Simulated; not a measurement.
Crystal: B.

```
B
1.0
     2.34611    0.00000    0.00000
     0.00000    2.34611    0.00000
     0.00000    0.00000    1.58579
B
1
Direct
  0.50000 0.50000 0.50000
```

The cell was built by a generator and needn't be a form met in nature.

| Quantity | Value |
| --- | --- |
| Program | unnamed code |
| Task | relaxation of cell and atoms |
| Functional | BLYP |
| Potentials or basis | built-in PAW |
| Cutoff | 420 eV (not typed: the program's choice for these potentials) |
| k mesh | 11 × 11 × 16 |
| Occupations | fermi-dirac, width 0.05 eV |
| Spin | no spin polarisation |

At the start: volume 8.73 Å³/atom.

Where does the relaxation end?

It ends after 9 steps and the volume is 10.11 Å³/atom (+15.8 %); space group P4/mmm (No. 123, to 0.05 Å).

Step by step:
```csv
step,energy change (eV),largest force (eV/Å),volume (Å³)
1,0.0000,0.0000,8.73
2,-0.0277,0.0000,9.31
3,-0.0332,0.0000,9.76
4,-0.0335,0.0000,9.90
5,-0.0335,0.0000,10.01
6,-0.0335,0.0000,10.00
7,-0.0373,0.0000,10.00
8,-0.0373,0.0000,10.11
9,-0.0374,0.0000,10.11
```

Final structure:
```
B
1.0
     2.53426    0.00000    0.00000
     0.00000    2.53426    0.00000
     0.00000    0.00000    1.57432
B
1
Direct
  0.50000 0.50000 0.50000
```

Caveat: the volume moved by over 15 %; the plane-wave basis is chosen anew once the cell has moved, so the energies of steps on either side of that aren't comparable; the PAW data sets come from PBE, with cores solved anew for the run's functional, which leaves a small shift of forces and pressure.

Run time: the BLYP cell relaxation behind this took 2 s (wall time) on 2 threads of AMD EPYC 9R45 (Zen 5), with a peak memory of 0.33 GiB. Command: `dft run input.yaml --threads 2 --pin off --max-ram 5632MiB --backend cpu --events-out ev --progress --plain --runs-dir out`. The host was shared with other jobs. The program was a development build.
